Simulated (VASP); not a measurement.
## A VASP 6.6.1 single-point calculation on AlP

INCAR

```
ISPIN = 2
ISMEAR = 0
NBANDS = 11
LWAVE = .FALSE.
LREAL = .FALSE.
ISIF = 2
IBRION = -1
MAGMOM = 1 -1
PREC = Normal
LASPH = .TRUE.
NSW = 0
EDIFF = 1E-7
NELM = 120
GGA = PS
LCHARG = .FALSE.
ENCUT = 600
SIGMA = 0.01
```

KPOINTS

```
KPOINTS created by Atomic Simulation Environment
0
Gamma
8 8 8
0 0 0
```

POSCAR

```
Al P
 1.0000000000000000
     0.0000000000000000    2.7392572088392972    2.7392572088392972
     2.7392572088392972    0.0000000000000000    2.7392572088392972
     2.7392572088392972    2.7392572088392972    0.0000000000000000
 Al  P
   1   1
Cartesian
  0.0000000000000000  0.0000000000000000  0.0000000000000000
  1.3696286044196486  1.3696286044196486  1.3696286044196486
```

The recommended PBE PAW datasets give the neutral cell 8 valence electrons.

Command

```
mpirun -np 1 vasp_std
```

**Question.** Predict the outcome of this run.

**Answer.** It converged. Results: pressure -0.3 GPa; magnetic moment of the cell 0.00 μB.

OSZICAR

```
N       E                     dE             d eps       ncg     rms          rms(c)
DAV:   1     0.123945046008E+02    0.12395E+02   -0.33395E+03  1284   0.627E+02
DAV:   2    -0.102170456802E+02   -0.22612E+02   -0.21385E+02  1685   0.935E+01
DAV:   3    -0.111950863612E+02   -0.97804E+00   -0.97571E+00  1619   0.187E+01
DAV:   4    -0.112037925711E+02   -0.87062E-02   -0.87053E-02  1502   0.208E+00
DAV:   5    -0.112039544559E+02   -0.16188E-03   -0.16188E-03  1619   0.277E-01    0.468E+00
DAV:   6    -0.110486120913E+02    0.15534E+00   -0.10127E+00  1444   0.339E+00    0.280E+00
DAV:   7    -0.109968105735E+02    0.51802E-01   -0.22394E-01  1477   0.195E+00    0.137E+00
DAV:   8    -0.109951153547E+02    0.16952E-02   -0.12778E-02  1426   0.709E-01    0.873E-01
DAV:   9    -0.109950849388E+02    0.30416E-04   -0.20300E-03  1505   0.282E-01    0.103E-01
DAV:  10    -0.109952979186E+02   -0.21298E-03   -0.44110E-04  1471   0.115E-01    0.639E-02
DAV:  11    -0.109953355659E+02   -0.37647E-04   -0.78323E-05  1452   0.607E-02    0.361E-02
DAV:  12    -0.109953507613E+02   -0.15195E-04   -0.16395E-05  1461   0.296E-02    0.114E-02
DAV:  13    -0.109953513262E+02   -0.56488E-06   -0.16380E-06  1571   0.769E-03    0.564E-03
DAV:  14    -0.109953517202E+02   -0.39398E-06   -0.51154E-07  1416   0.520E-03    0.188E-03
DAV:  15    -0.109953517874E+02   -0.67186E-07   -0.53522E-08  1131   0.141E-03
   1 F= -.10995352E+02 E0= -.10995352E+02  d E =-.403242E-50  mag=     0.0000
```

Standard output (part)

```
POSCAR found type information on POSCAR AlP
 POSCAR found :  2 types and       2 ions
 LDA part: xc-table for (Slater+PW92), standard interpolation
 POSCAR, INCAR and KPOINTS ok, starting setup
 WAVECAR not read
 entering main loop
```

On sound settings PBEsol gives a gap of 1.46 eV on its mesh and a pressure of -0.3 GPa for the intended cell.

Time and hardware: the VASP run behind this (2 atoms in its input) took 11 s (wall time) on one MPI rank of Intel Xeon Platinum 8488C. The host was shared with other jobs.
